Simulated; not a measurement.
Input, command and steps of a relaxation.

```yaml
crystal:
  lattice:
    - [4.46719335, 2.57913527, 0.0]
    - [0.0, 5.15827054, 4.76500624]
    - [4.46719335, -2.57913527, 4.76500624]
  atoms:
    - { symbol: Sc, position: [0.0490409531, 0.2903003461, 0.9590820742] }
    - { symbol: Sc, position: [0.0415489368, 0.6251078841, 0.62534273] }
    - { symbol: Sc, position: [0.555246228, 0.4518503982, 0.7837856214] }
    - { symbol: Sc, position: [0.5464880056, 0.7896317209, 0.4575493] }
    - { symbol: Sc, position: [0.955556945, 0.7096927415, 0.0464630614] }
    - { symbol: Sc, position: [0.4697806758, 0.8734092789, 0.8764343886] }
    - { symbol: Cu, position: [0.0427206018, 0.9565079409, 0.2879852201] }
    - { symbol: Cu, position: [0.5493541541, 0.1211949715, 0.1203603115] }
    - { symbol: Cu, position: [0.9654405889, 0.370015675, 0.3703001295] }
    - { symbol: Cu, position: [0.9503698371, 0.0415329377, 0.7096949623] }
    - { symbol: Cu, position: [0.4570828669, 0.5405609091, 0.207745779] }
    - { symbol: Cu, position: [0.4597913176, 0.2055092401, 0.5404925645] }
  symmetry: { detect: false }
basis:
  ecutwfc: 420
kpoints:
  mp_grid: { grid: [3, 2, 2], shift: [0.0, 0.5, 0.5] }
hamiltonian:
  xc: pbe
scf:
  occupations: { method: gaussian, width: 0.1 }
  lower_state_search: "off"
output:
  forces: true
  stress: true
  eigenvalues: true
relax:
  adjacent_minimum: "off"
  f_tol: 0.04
  max_steps: 50
  cell: { stress_tol: 0.3 }
```

```bash
dft run input.yaml --threads 4 --pin off --max-ram 9216MiB --backend cpu --events-out ev --progress --plain --runs-dir out
```

Level of theory: DFT PBE, scalar-relativistic, plane waves, PAW.

Of 39 frames 10 are shown, positions in Å and forces in eV/Å; the SCF threshold varies from step to step. Steps run on the plane waves of an earlier cell, with a Pulay correction in the pressure. The basis is chosen afresh for the last frame, the zero of the energies, and at times for earlier ones too; energy and pressure can step there, also at an unchanged geometry. Here that happened at step 37 (-5 meV/atom, 0.6 GPa); frames between the last choice of the basis and such a step carry an error that grows, as the cell changes, to that size. The mark taken_back stands on steps that the optimiser undid.

```xyz
12
Lattice="4.4672 2.5791 0.0000 0.0000 5.1583 4.7650 4.4672 -2.5791 4.7650" Properties=species:S:1:pos:R:3:forces:R:3 pbc="T T T" step=1 free_energy_over_end_meV_per_atom=220.87 pressure_GPa=-2.56
Sc    4.5035   -0.8497    5.9533    0.2273   -1.3771    0.0909
Sc    2.9791    1.7188    5.9584   -0.1401    1.1371   -1.2190
Sc    5.9817    1.7413    5.8878    0.5344   -0.8795   -0.8743
Sc    4.4852    4.3025    5.9428   -1.1693    0.8670    0.2066
Sc    4.4762    6.0055    3.6031    0.5481    0.0617    0.7910
Sc    6.0138    3.4565    8.3380   -0.2617    0.1114    1.0486
Cu    1.4773    4.3014    5.9300    0.0726   -0.0566    0.2550
Cu    2.9917    1.7316    1.1510   -0.0184    0.0675    0.2779
Cu    5.9670    3.4436    3.5276    0.2356   -0.0636   -0.1204
Cu    7.4158    0.8350    3.5796    0.0037    0.0158   -0.1804
Cu    2.9699    3.4314    3.5657   -0.0417   -0.0847   -0.1309
Cu    4.4685    0.8519    3.5547    0.0094    0.2011   -0.1450
12
Lattice="4.7804 2.7635 -0.0604 0.2380 5.0033 4.6069 4.4354 -2.2774 4.5872" Properties=species:S:1:pos:R:3:forces:R:3 pbc="T T T" step=5 free_energy_over_end_meV_per_atom=74.69 pressure_GPa=-0.28
Sc    4.4122   -1.0573    5.8917    0.0543   -0.0671    0.1932
Sc    3.0019    1.7710    5.4407    0.0286   -0.0510   -0.1450
Sc    6.1138    1.9138    5.3980   -0.0714    0.0416   -0.1160
Sc    4.3486    4.5394    5.8679   -0.0586    0.0438    0.2111
Sc    5.2342    6.2271    3.5085    0.1506   -0.0789    0.0107
Sc    6.5505    3.8432    8.1275   -0.0536    0.1407    0.0164
Cu    1.6833    4.0037    5.9057    0.0426    0.0203    0.1198
Cu    2.9768    1.9413    1.2474    0.0596    0.0069    0.1306
Cu    6.7429    3.5338    3.1464    0.0458   -0.1460   -0.1400
Cu    7.8402    1.1671    3.4321   -0.0338   -0.0068   -0.0778
Cu    3.2359    3.6251    3.4608   -0.0166   -0.0271   -0.0667
Cu    4.7137    1.4558    3.1920   -0.1476    0.1237   -0.1364
12
Lattice="5.0392 2.8424 -0.1028 0.2928 4.9877 4.6035 4.5015 -2.1010 4.4526" Properties=species:S:1:pos:R:3:forces:R:3 pbc="T T T" step=9 free_energy_over_end_meV_per_atom=49.77 pressure_GPa=0.06
Sc    4.5858   -1.2610    5.8038   -0.0416   -0.0824   -0.1455
Sc    3.3523    1.7760    5.3629   -0.0411   -0.1246    0.1864
Sc    6.2966    2.3941    5.0981    0.0446   -0.0066    0.0138
Sc    4.1663    4.8105    5.7304   -0.0294    0.0921   -0.1042
Sc    5.9810    6.0396    3.4300   -0.0529    0.0972    0.1480
Sc    6.6189    4.4225    7.9216    0.0917   -0.2635    0.2746
Cu    1.6684    3.5178    6.2959    0.2293    0.1236   -0.2548
Cu    2.6969    2.2297    1.3974   -0.0739    0.2315   -0.1191
Cu    7.2551    3.4287    2.9911   -0.0619   -0.0300    0.0642
Cu    8.5051    1.2127    3.2385   -0.0810   -0.1212   -0.0622
Cu    3.5289    4.1179    3.2056   -0.1447    0.0577    0.0265
Cu    4.4854    1.7148    3.0604    0.1607    0.0263   -0.0276
12
Lattice="4.8655 2.8973 -0.3660 0.1904 4.7888 4.4651 4.1592 -2.3501 4.5957" Properties=species:S:1:pos:R:3:forces:R:3 pbc="T T T" step=14 free_energy_over_end_meV_per_atom=25.71 pressure_GPa=0.02
Sc    4.1556   -1.8228    5.8067    0.0088   -0.0112   -0.0005
Sc    3.3029    1.3471    5.4249    0.0101   -0.0001    0.0001
Sc    6.0169    2.2929    5.0882    0.0022   -0.0089   -0.0080
Sc    3.7392    4.6345    5.4703   -0.0027    0.0005   -0.0115
Sc    5.7338    5.8697    3.1908   -0.0036   -0.0018    0.0049
Sc    6.1751    4.1796    7.8820   -0.0142   -0.0058   -0.0077
Cu    1.4300    3.0118    6.2492   -0.0138    0.0089   -0.0029
Cu    2.2597    2.2345    1.4559    0.0107    0.0023   -0.0003
Cu    6.8436    3.2364    2.7667   -0.0014    0.0006    0.0022
Cu    8.2239    1.1178    2.8432   -0.0022    0.0037    0.0023
Cu    3.3247    4.1703    2.8285   -0.0020    0.0075    0.0121
Cu    4.2249    1.7836    2.9688    0.0080    0.0044    0.0092
12
Lattice="4.7004 3.1049 -0.3230 0.4574 4.8206 4.3133 4.0340 -2.5476 4.8907" Properties=species:S:1:pos:R:3:forces:R:3 pbc="T T T" step=18 free_energy_over_end_meV_per_atom=20.34 pressure_GPa=-0.36
Sc    4.2428   -2.0423    6.1350    0.0079    0.0258   -0.0294
Sc    3.3801    1.1619    5.6245   -0.0542   -0.0529   -0.0249
Sc    6.0767    2.1187    5.1128   -0.0006    0.0165    0.0320
Sc    3.9067    4.5309    5.3793    0.0315    0.0288   -0.0284
Sc    5.6864    6.0896    3.1859    0.0506   -0.0721    0.0048
Sc    6.1127    4.1449    7.9417   -0.0083    0.0192    0.0555
Cu    1.5872    2.9466    6.2948   -0.0198    0.0119    0.0525
Cu    2.3631    2.2827    1.3609    0.0161   -0.0780    0.0235
Cu    6.7416    3.4815    2.9337   -0.0023    0.1050   -0.0520
Cu    7.8833    1.2142    3.1844    0.0526   -0.0638   -0.0084
Cu    3.2631    4.3789    2.7422   -0.0475    0.0490   -0.0140
Cu    4.0358    2.0106    3.1983   -0.0258    0.0103   -0.0112
12
Lattice="4.5495 3.2534 -0.2565 0.6127 4.9718 4.2813 3.8959 -2.5951 4.9740" Properties=species:S:1:pos:R:3:forces:R:3 pbc="T T T" step=22 free_energy_over_end_meV_per_atom=15.81 pressure_GPa=0.07
Sc    4.2211   -2.0167    6.1820    0.0401   -0.0050    0.0217
Sc    3.2147    1.1720    5.7079   -0.0298    0.0417    0.0064
Sc    5.9572    2.1234    5.2010    0.0143   -0.0201   -0.0123
Sc    3.9781    4.5426    5.3245   -0.0381   -0.0174    0.0116
Sc    5.6339    6.2656    3.2527    0.0081   -0.0115   -0.0147
Sc    5.9839    4.4371    8.0210    0.0035    0.0006   -0.0359
Cu    1.6077    3.1447    6.3567   -0.0041   -0.0250    0.0114
Cu    2.5209    2.2616    1.3331    0.0303    0.0420   -0.0216
Cu    6.6508    3.6456    3.0498   -0.0133   -0.0074    0.0303
Cu    7.6853    1.2247    3.2595    0.0000   -0.0043   -0.0413
Cu    3.1218    4.6799    2.7125   -0.0210    0.0235    0.0390
Cu    3.8932    2.3534    3.4024    0.0102   -0.0171    0.0054
12
Lattice="4.4817 3.3395 -0.1425 0.7225 5.1644 4.3641 3.8574 -2.5214 4.9756" Properties=species:S:1:pos:R:3:forces:R:3 pbc="T T T" step=26 free_energy_over_end_meV_per_atom=14.26 pressure_GPa=0.05
Sc    4.2700   -1.8287    6.2391   -0.0049    0.0251   -0.0214
Sc    3.1303    1.3233    5.7615   -0.0104   -0.0552   -0.0419
Sc    5.9465    2.1800    5.3653   -0.0242    0.0176    0.0431
Sc    4.0359    4.6257    5.4313    0.0071   -0.0250    0.0009
Sc    5.6415    6.5010    3.4000   -0.0200   -0.0116   -0.0296
Sc    5.9217    4.8527    8.1569    0.0007    0.0338    0.0307
Cu    1.6113    3.3627    6.3497    0.0204    0.0002   -0.0028
Cu    2.7264    2.2145    1.3296    0.0303   -0.0188    0.0055
Cu    6.6006    3.7687    3.2501    0.0124    0.0310   -0.0103
Cu    7.6018    1.2869    3.3291    0.0180    0.0098    0.0157
Cu    3.0740    5.0305    2.8762    0.0051    0.0222    0.0055
Cu    3.9248    2.6292    3.5080   -0.0345   -0.0291    0.0044
12
Lattice="4.4881 3.3115 -0.1279 0.6465 5.2669 4.1958 3.9558 -2.6260 4.7939" Properties=species:S:1:pos:R:3:forces:R:3 pbc="T T T" step=31 free_energy_over_end_meV_per_atom=8.82 pressure_GPa=0.21 taken_back
Sc    4.4308   -1.7903    6.1412    0.0572   -0.0592   -0.0167
Sc    3.0583    1.3153    5.6341   -0.0148    0.0123    0.0179
Sc    5.9954    2.0331    5.3989    0.0365   -0.0618    0.0039
Sc    4.0862    4.4583    5.1338    0.0290    0.0483   -0.0458
Sc    5.7125    6.5430    3.2609    0.0903    0.0291   -0.0582
Sc    5.5681    5.0972    7.8310    0.0029   -0.0101    0.0066
Cu    1.6760    3.5119    6.0510    0.0059    0.0524    0.0300
Cu    3.0404    2.0192    0.6978   -0.1232    0.1277    0.2086
Cu    6.6043    3.5158    3.2223   -0.0567    0.0093    0.0154
Cu    7.6751    1.0601    3.3950    0.0608    0.0220   -0.0442
Cu    2.9863    5.5000    2.9968   -0.0787   -0.0918   -0.0604
Cu    3.8251    2.5000    3.2283   -0.0093   -0.0783   -0.0572
12
Lattice="4.5213 3.3334 -0.1241 0.6468 5.3171 4.1787 3.9688 -2.6058 4.7281" Properties=species:S:1:pos:R:3:forces:R:3 pbc="T T T" step=35 free_energy_over_end_meV_per_atom=6.72 pressure_GPa=0.02
Sc    4.4314   -1.7662    6.1070   -0.0362   -0.0119   -0.0044
Sc    3.0703    1.3586    5.6114    0.0271    0.0412   -0.0054
Sc    6.0449    2.0603    5.2773   -0.0444   -0.0044    0.0135
Sc    4.1327    4.4938    5.0078    0.0014    0.0074    0.0515
Sc    5.7569    6.6412    3.2748    0.0418   -0.0051   -0.0178
Sc    5.5686    5.1721    7.7675   -0.0063    0.0425   -0.0470
Cu    1.7689    3.6197    6.0719    0.0130   -0.0626   -0.0151
Cu    3.0026    2.0363    0.7636    0.0099    0.0059   -0.0134
Cu    6.6897    3.6192    3.1764   -0.0127    0.0052    0.0161
Cu    7.7667    1.1061    3.3318   -0.0024   -0.0086    0.0070
Cu    2.9074    5.5333    2.9632   -0.0006   -0.0164    0.0014
Cu    3.7991    2.4421    3.1651    0.0093    0.0068    0.0137
12
Lattice="4.5607 3.4210 -0.1414 0.6866 5.3915 4.1239 3.9465 -2.6183 4.6837" Properties=species:S:1:pos:R:3:forces:R:3 pbc="T T T" step=39 free_energy_over_end_meV_per_atom=0.00 pressure_GPa=0.01
Sc    4.4080   -1.7767    6.0499   -0.0217   -0.0086   -0.0128
Sc    3.0796    1.3921    5.5654   -0.0049   -0.0001   -0.0096
Sc    6.0542    2.1331    5.2023   -0.0124    0.0139   -0.0248
Sc    4.1699    4.5966    4.9237    0.0079   -0.0264    0.0365
Sc    5.8412    6.7751    3.2120   -0.0029   -0.0318   -0.0066
Sc    5.5947    5.2929    7.6662    0.0097   -0.0237   -0.0187
Cu    1.8242    3.6730    6.0129   -0.0066    0.0227    0.0120
Cu    3.0161    2.0978    0.7289    0.0033    0.0085    0.0136
Cu    6.7283    3.7194    3.1338    0.0217   -0.0061    0.0213
Cu    7.8187    1.1807    3.2803    0.0103    0.0332    0.0005
Cu    2.9067    5.6308    2.9201    0.0140    0.0377   -0.0185
Cu    3.8394    2.5011    3.1252   -0.0187   -0.0191    0.0072
```

Time: 5.2 min on 4 threads of Intel(R) Xeon(R) Platinum 8259CL CPU @ 2.50GHz (Skylake/Cascade Lake), on a shared host, peak memory 0.87 GiB.

The k mesh is coarse.